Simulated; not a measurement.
PbF2 (2H monolayer), relaxed with r2SCAN. In-plane lattice: a = 3.698 Å, b = 3.698 Å, γ = 120.0°; thickness between the outer nuclei 2.53 Å. Pb is surrounded by 6 F at 2.48 Å; F is surrounded by 3 Pb at 2.48 Å and 1 F at 2.53 Å.

```yaml
crystal:
  lattice:
    - [3.69832, 0.00000, 0.00000]
    - [-1.84916, 3.20284, 0.00000]
    - [0.00000, 0.00000, 28.79275]
  atoms:
    - { symbol: Pb, position: [0.33333, 0.66667, 0.31258] }
    - { symbol: F, position: [0.66667, 0.33333, 0.35655] }
    - { symbol: F, position: [0.66667, 0.33333, 0.26861] }
```
Periodic in the plane only; c spans the vacuum.

5 runs of the program on this cell differ in the functional (and in the settings that go with it). Levels are in eV from each run's valence top; v1 is the last filled band, c1 the first empty one.

Run A, mean stress -0.2 N/m (compression positive):
```tsv
point	v2	v1	c1	c2
Γ	-2.15	-2.02	6.04	9.50
M	-2.01	-0.36	5.60	8.86
K	-2.00	0.00	6.27	8.52
```

Run B, mean stress 0.0 N/m (compression positive):
```tsv
point	v2	v1	c1	c2
Γ	-1.66	-1.52	4.21	8.09
M	-1.39	-0.33	3.88	6.88
K	-1.38	0.00	4.50	6.59
```

Run C, mean stress +2.4 N/m (compression positive):
```tsv
point	v2	v1	c1	c2
Γ	-4.52	-2.96	11.40	12.23
M	-4.37	-0.38	10.98	14.65
K	-4.36	0.00	11.74	14.51
```

Run D, mean stress -1.8 N/m (compression positive):
```tsv
point	v2	v1	c1	c2
Γ	-1.57	-1.34	3.60	7.75
M	-1.20	-0.34	3.44	6.24
K	-1.19	0.00	4.05	5.98
```

Run E, mean stress +0.5 N/m (compression positive):
```tsv
point	v2	v1	c1	c2
Γ	-2.05	-1.97	5.70	9.06
M	-1.91	-0.36	5.35	8.49
K	-1.89	0.00	6.03	8.13
```

Task: Match the runs to LDA, r2SCAN, PBE0, r2SCAN0, Hartree-Fock.

Result: A is r2SCAN0, B is r2SCAN, C is Hartree-Fock, D is LDA, E is PBE0. In order of the gap: LDA 3.44, r2SCAN 3.88, PBE0 5.35, r2SCAN0 5.60, Hartree-Fock 10.98 eV.

No spin polarisation and no zero-point or thermal motion; the cell was built from a prototype and may be hypothetical.

Spin-orbit coupling is left out; in compounds of Pb, Bi, Tl or Hg it can lower a gap by up to about 1 eV, split its edges or invert the bands.

The program warns that its thresholds are loose for a hybrid's stress.

The meshes of the hybrids are coarse, so their gaps aren't converged to the digits shown.

Timing: 8 timed runs behind this (inputs of 3 atoms) took 6.1 to 84 s of wall time each (median 21 s), on 2 threads of AMD EPYC 7R13 (Zen 3), plus one NVIDIA H100 GPU for 5 of the runs. For example: LDA single point, 6.1 s on 2 threads; PBE band structure, 8.5 s on 2 threads; r2SCAN relaxation, 13 s on one NVIDIA H100 GPU, with 2 threads; PBE relaxation, 29 s on one NVIDIA H100 GPU, with 2 threads; PBE0 single point, 37 s on one NVIDIA H100 GPU, with 2 threads; r2SCAN0 single point, 68 s on one NVIDIA H100 GPU, with 2 threads. The times give a sense of scale, and aren't a controlled comparison. The hosts were shared, so the times are rough. The program was a development build.
